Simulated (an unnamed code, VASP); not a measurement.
This is a calculation of SnS for VASP 6.6.1.

File INCAR:

```
ALGO = Normal
EDIFF = 1E-7
ENCUT = 520
GGA = PE
ISIF = 2
ISMEAR = -1
LASPH = True
LCHARG = False
LREAL = False
LWAVE = False
NBANDS = 17
NELM = 60
PREC = Accurate
SIGMA = 0.05
```

The input KPOINTS:

```
k-points
0
Gamma
  8 8 7
```

File POSCAR:

```
SnS
1.0
    2.2698924238     -2.7409991735      0.0000000000
    2.2698924238      2.7409991735      0.0000000000
    0.0000000000      0.0000000000      3.5895058464
Sn S
1 1
Direct
    0.0000000000      0.0000000000      0.0000000000
    0.5000000000      0.5000000000      0.5000000000
```

Potentials or basis: VASP PAW PBE potentials, release 64 (Sn_d, S).

Run with:

```sh
$ cat potpaw_PBE.64/Sn_d/POTCAR potpaw_PBE.64/S/POTCAR > POTCAR
$ mpirun -np 1 vasp_std > vasp.out
```

**Question.** Set up the same calculation for the unnamed code. Potentials there: unnamed-code PAW.

**Answer.** As run (the cutoff follows the program's own potentials):

The input input.yaml:

```yaml
crystal:
  lattice:
    - [2.2698924238, -2.7409991735, 0.0]
    - [2.2698924238, 2.7409991735, 0.0]
    - [0.0, 0.0, 3.5895058464]
  atoms:
    - { symbol: Sn, position: [0.0, 0.0, 0.0] }
    - { symbol: S, position: [0.5, 0.5, 0.5] }
hamiltonian:
  xc: pbe
  pseudopotentials: { kind: paw }
kpoints:
  mp_grid: { grid: [8, 8, 7] }
scf:
  occupations: { method: fermi_dirac, width: 0.05 }
output:
  forces: true
  stress: true
  eigenvalues: true
```

Potentials or basis: unnamed-code PAW.

Run with:

```console
$ dft run input.yaml --threads 1 --pin off --max-ram 3584MiB --backend cpu --events-out ev --progress --plain --runs-dir out
```

Both were run:

|  | VASP | unnamed code | unnamed code less VASP |
| --- | --- | --- | --- |
| gap on the k mesh at the Fermi level (eV) | none | none | - |
| pressure (GPa) | 1.4 | 1.5 | +0.06 |
| largest component of the traceless stress (GPa) | 0.60 | 0.59 | -0.004 |

A gap of «none» marks a metal or a gap that the smearing closes.

Run times:

- unnamed code: 1.8 s of wall time on 1 thread of an Intel Xeon at 2.3 GHz, started by `dft run input.yaml --threads 1 --pin off --max-ram 3584MiB --backend cpu --events-out ev --progress --plain --runs-dir out`.

Each run was timed once on a shared host, so it is rough. A time includes anything else that the run computed. The unnamed code was a development build.
